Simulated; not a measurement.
Computed with an electronic-structure code, DFT PBE, scalar-relativistic, plane waves, PAW. All cells share a 420 eV cutoff and Γ-centred k meshes spaced at most about 0.3 Å⁻¹ (about 0.25 or finer for metals, 2π included). No spin polarisation.

These are static total energies at zero pressure.

Problem. Which of these relaxed structures of In2PtSe5 is the lowest in energy?
A.

```xyz
16
Lattice="2.6999 -6.7832 0.0000 2.6999 6.7832 0.0000 0.0000 0.0000 12.3398" Properties=species:S:1:pos:R:3 pbc="T T T"
In    2.6999   -4.6288    5.4056
In    2.6999   -4.6288    0.7643
In    2.6999    4.6288   11.5755
In    2.6999    4.6288    6.9342
Pt    2.6999    4.2031    3.0850
Pt    2.6999   -4.2031    9.2549
Se    2.6999    6.0567    4.7219
Se    2.6999    6.0567    1.4480
Se    2.6999    2.5359    4.9659
Se    2.6999    2.5359    1.2040
Se    2.6999   -6.0567   10.8918
Se    2.6999   -6.0567    7.6179
Se    2.6999   -2.5359   11.1358
Se    2.6999   -2.5359    7.3739
Se    2.6999   -3.0577    3.0850
Se    2.6999    3.0577    9.2549
```

B.

```xyz
8
Lattice="1.9525 1.1273 16.0470 -1.9525 1.1273 16.0470 0.0000 -2.2545 16.0470" Properties=species:S:1:pos:R:3 pbc="T T T"
In    0.0000    0.0000    9.9232
In    0.0000    0.0000   38.2178
Pt    0.0000    0.0000    0.0000
Se    0.0000    0.0000   24.0705
Se    0.0000    0.0000   43.4200
Se    0.0000    0.0000    4.7209
Se    0.0000    0.0000   33.3166
Se    0.0000    0.0000   14.8244
```

Solution. B. The other, A, lies 142 meV/atom higher. Forms: B R-3m; A Cmcm. Counting Se atoms around In and Pt (those within 1.25 times the shortest such distance or 1.15 times the sum of covalent radii; a plus sign parts nearer from farther groups): B has In 3+3, Pt 6; A has In 6, Pt 4+2. Both come from invented guesses.

Weakly bound directions are ill-defined at this level, which has no dispersion term (R-3m), and this can change margins and order among such cells. Spin–orbit coupling, which can matter for Pt, is left out. Cells relaxed within their symmetry can be saddle points. Some types were kept out of the candidates beforehand, so the set may lack a known form.
